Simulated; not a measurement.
Crystal: TiS.

```
Ti S
1.0
     0.00000    2.96096    2.96096
     2.96096    0.00000    2.96096
     2.96096    2.96096    0.00000
Ti S
1 1
Cartesian
  0.0000 0.0000 0.0000
  1.4805 1.4805 1.4805
```

The cell comes from a database or a generator and needn't be the stable form of this composition.

```yaml
Program: an electronic-structure code
Task: relaxation of cell and atoms
Functional: HSE03
Potentials_or_basis: built-in PAW
Cutoff: "420 eV (not typed: the program's choice for these potentials)"
k_mesh: 4 × 4 × 4
Occupations: fermi-dirac, width 0.05 eV
Spin: no spin polarisation
```

At the start: volume 25.96 Å³/atom.

Q: How do energy, volume and symmetry change on relaxing?

A: It ends after 6 steps and the volume is 19.73 Å³/atom (-24.0 %); space group F-43m (No. 216, to 0.05 Å).

Step by step:
| step | energy change (eV) | largest force (eV/Å) | volume (Å³) |
| --- | --- | --- | --- |
| 1 | 0.0000 | 0.0000 | 51.92 |
| 2 | -0.5862 | 0.0000 | 44.69 |
| 3 | -0.7485 | 0.0000 | 38.17 |
| 4 | -0.7615 | 0.0000 | 39.72 |
| 5 | -0.7621 | 0.0000 | 39.45 |
| 6 | -0.7601 | 0.0000 | 39.45 |

Final structure:
```cif
data_structure
_symmetry_space_group_name_H-M 'P 1'
_symmetry_Int_Tables_number 1
_cell_length_a 3.8212
_cell_length_b 3.8212
_cell_length_c 3.8212
_cell_angle_alpha 60.000
_cell_angle_beta 60.000
_cell_angle_gamma 60.000
_cell_volume 39.45
loop_
_atom_site_label
_atom_site_type_symbol
_atom_site_fract_x
_atom_site_fract_y
_atom_site_fract_z
_atom_site_occupancy
Ti1 Ti 0.00000 0.00000 0.00000 1
S1 S 0.25000 0.25000 0.25000 1
```

Caveat: the k mesh is coarse (spacing up to 0.46 Å⁻¹), so the values aren't converged, least of all with exact exchange; the volume moved by over 15 %; the plane-wave basis is chosen anew once the cell has moved, so the energies of steps on either side of that aren't comparable; the PAW data sets come from PBE, with cores solved anew for the run's functional, which leaves a small shift of forces and pressure.

Time and hardware: the HSE03 cell relaxation behind this (2 atoms in its input) took 58 s on one NVIDIA H100 GPU, with 2 threads of AMD EPYC 7R13 (Zen 3). The host was shared, and the program was a development build.
